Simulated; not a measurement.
# Two states of NiBr

```
Br Ni
1.0
     4.01792   -0.01216   -0.00317
    -0.01216    4.02600    0.00564
    -0.00898    0.01593   11.30045
Br Ni
4 4
Direct
  0.22338 0.24437 0.15273
  0.24321 0.25143 0.65808
  0.76979 0.71400 0.33701
  0.73452 0.74766 0.84343
  0.01713 0.99665 0.99746
  0.48588 0.99646 0.50041
  0.49600 0.50899 0.99749
  0.01320 0.50794 0.49497
```

Method: PBE; PAW, plane waves to 420 eV, 5×5×2 (shifted by 0.5, 0.5, 0 steps) mesh, fermi-dirac occupations (width 0.1 eV), atoms fixed.

State A: Ni5 down, Ni6 up, Ni7 down, Ni8 up (collinear spin). State B: Ni5 down, Ni6 down, Ni7 down, Ni8 down (collinear spin).

Q: Compare the two self-consistent states.

A: State A is lower by 1.1 meV an atom at zero smearing. So small a gap isn't resolved on this mesh where a state is a metal.

```tsv
state	free energy (meV/atom)	largest moment in a small sphere (μB)	net moment (μB/cell)	gap on mesh (eV)	pressure (GPa)	largest force (eV/Å)
A	0.0	0.86	0.09	metal	0.1	1.08
B	0.8	0.89	3.58	metal	0.2	1.08
```

Origin: a cell with some sites substituted, so it need not be a known compound. Caveats: semilocal functionals often miss the gap of such magnets; the k mesh is coarse if the cell is a metal.

Run times: of two timed runs behind this (inputs of 8 atoms), the shorter needed 3.3 min of wall time and the longer 5.2 min, on one thread (processor not recorded). The program was a development build.
